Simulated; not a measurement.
A crystal relaxed with r2SCAN has space group P-4m2 (No. 115) and a = 4.087 Å, c = 11.571 Å.

```json
{"atom": "Al", "site": "2e", "x": "0.0000", "y": "0.0000", "z": "0.7589"}
{"atom": "Xx", "site": "2g", "x": "0.0000", "y": "0.5000", "z": "0.8795"}
{"atom": "Al", "site": "1b", "x": "0.5000", "y": "0.5000", "z": "0.0000"}
{"atom": "Xx", "site": "2g", "x": "0.0000", "y": "0.5000", "z": "0.3596"}
{"atom": "In", "site": "1c", "x": "0.5000", "y": "0.5000", "z": "0.5000"}
```

With r2SCAN the valence top lies at Γ and the conduction bottom at M, 1.76 eV higher; the smallest vertical gap, at Γ, is 1.77 eV. Least and direct gap differ so little that the kind isn't settled. A second conduction valley, at Γ, lies only 15 meV higher, so their order isn't settled. The HSE06 gap is indirect, 2.04 eV (Γ to M), below the direct gap of 2.06 eV at Γ. A second conduction valley, at Γ, lies only 23 meV higher, so their order isn't settled. Meshes: r2SCAN 6×6×2, HSE06 4×4×2.

Q: Which element is Xx?
A. Bi
B. As
C. N
D. Sb

A: B. Xx is As: Al3InAs4 as one 8-atom ordering (P-4m2) on the zincblende lattice. Al has 4 As at 2.46–2.47 Å; As has 4 Al at 2.47 Å; Al has 4 As at 2.47 Å; As has 2 Al at 2.46 Å and 2 In at 2.61 Å; In has 4 As at 2.61 Å.

Note: simulated data, non-magnetic, for a generated structure that need not be the stable one.

No spin-orbit coupling is included; it can move band edges with weight on the heavy atoms by tenths of an eV.

The meshes of the hybrids are coarse, so their gaps aren't converged to the digits shown.

Cost: 6 timed runs behind this (inputs of 8 atoms) needed 12 s to 2.3 min of wall time each (median 42 s), on 4 threads of Arm Neoverse V1. Among them: r2SCAN single point, 12 s; r2SCAN relaxation, 51 s; HSE06 single point, 2.1 min. The times give a sense of scale, and aren't a controlled comparison. The hosts were shared, so the times are rough. The program was a development build.
